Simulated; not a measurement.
All numbers below come from an electronic-structure code, DFT PBE, scalar-relativistic, plane waves, PAW. The final run on the 3-atom cell used 420 eV, a Γ-centred 8×8×4 mesh, 0.02 eV smearing and no spin polarisation.

Formation energies are uncorrected and count from the elements' standard states at the same level.

Q: Find a candidate monoclinic semiconductor that holds O and 2 more elements, with a gap near 2.8 eV, a formation energy near −1.63 eV/atom and about 16 Å³ per atom, in a cell of 3 atoms. Its symmetry should be Cm (No. 8).

A: TaNO, space group Cm (No. 8). Around Ta lie 3 N at 2.02 Å, 3 O at 2.12 Å and 6 Ta at 3.12 Å; N is surrounded by 3 Ta at 2.02 Å; O has 3 Ta at 2.12 Å.

```yaml
crystal:
  lattice:
    - [2.70398, -1.56134, 0.00000]
    - [2.70398, 1.56134, 0.00000]
    - [-0.15703, 0.00000, 5.69224]
  atoms:
    - { symbol: Ta, position: [0.99734, 0.99734, 0.98140] }
    - { symbol: N, position: [0.66863, 0.66863, 0.14100] }
    - { symbol: O, position: [0.32503, 0.32503, 0.78660] }
```

- Volume per atom: 16.0 Å³
- Density: 7.3 g/cm³
- Energy over the elements: −1.631 eV/atom
- Gap on the 8×8×4 mesh of the 3-atom cell: 2.84 eV

It was reached by relaxing an invented guess, and it needn't be the stable form of this composition. Other answers may fit too; this one was computed.

Weakly bound directions are ill-defined at this level, which has no dispersion term. These runs have no spin–orbit coupling, which can matter for Ta. Kohn–Sham gaps at this level usually fall short of measured ones. A structure relaxed within its symmetry needn't be a true minimum.

Wall times with 3 atoms in the input, where recorded: PBE single point (2 runs), 5.5 to 16 s each; PBE cell relaxation (2 runs), 99 s to 2.7 min each. They ran on one thread of Intel Xeon at 2.7 GHz. Launch command: `dft run input.yaml --threads 1 --pin off --max-ram 2560MiB --backend cpu --events-out ev --progress --plain --runs-dir out`. This isn't a like-for-like benchmark. The hosts were shared, and the program was a development build.
